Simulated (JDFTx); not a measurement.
Crystal: CuO.

```
Cu O
1.0
     2.55255    0.00000    0.00000
     0.00000    2.55255    0.00000
     0.00000    0.00000    2.55255
Cu O
1 1
Cartesian
  0.0000 0.0000 0.0000
  1.2763 1.2763 1.2763
```

Measurements of this composition are mostly on another form, of space group No. 15.

```yaml
Program: JDFTx 1.7.0 (patched build)
Task: relaxation of cell and atoms
Functional: TPSS
Potentials_or_basis: SG15-PBE-1.2 with smoothed tails
Cutoff: 1361 eV
Density_cutoff: 10885 eV
k_mesh: 5 × 5 × 5
Occupations: fermi-dirac, width 0.05 eV
Spin: no spin polarisation
```

At the start: pressure 14.1 GPa; volume 8.32 Å³/atom.

**Question.** Where does the relaxation end?

**Answer.** Over 6 steps the energy falls by 22.1 meV/atom and the volume is 8.85 Å³/atom (+6.4 %); space group Pm-3m (No. 221, to 0.05 Å).

The path:
```tsv
step	energy change (eV)	largest force (eV/Å)	pressure (GPa)	volume (Å³)
1	0.0000	0.0000	14.06	16.63
2	-0.0095	0.0000	12.30	16.75
3	-0.0437	0.0000	1.31	17.58
4	-0.0441	0.0000	0.20	17.68
5	-0.0441	0.0000	0.02	17.70
6	-0.0441	0.0000	0.00	17.70
```

Final structure:
```cif
data_structure
_symmetry_space_group_name_H-M 'P 1'
_symmetry_Int_Tables_number 1
_cell_length_a 2.6061
_cell_length_b 2.6061
_cell_length_c 2.6061
_cell_angle_alpha 90.000
_cell_angle_beta 90.000
_cell_angle_gamma 90.000
_cell_volume 17.70
loop_
_atom_site_label
_atom_site_type_symbol
_atom_site_fract_x
_atom_site_fract_y
_atom_site_fract_z
_atom_site_occupancy
Cu1 Cu 0.00000 0.00000 0.00000 1
O1 O 0.50000 0.50000 0.50000 1
```

Caveat: the k mesh is coarse (spacing up to 0.49 Å⁻¹), so the values aren't converged; meta-GGA forces are noisy on this grid; the plane waves are those of the starting cell, so after so large a change of volume the result is rough; the potentials were made for another functional, which shifts forces and pressure; an odd number of electrons without spin polarisation forces a metal; a magnetic or distorted state may lie lower; the run has no spin polarisation.

Time and hardware: the TPSS cell relaxation behind this (2 atoms in its input) took 72 s of wall time on one thread of Intel Xeon 6975P-C (Granite Rapids). Command: `jdftx -c 1 -i CuO.in -o CuO.out`. The host was shared, so the time is rough.
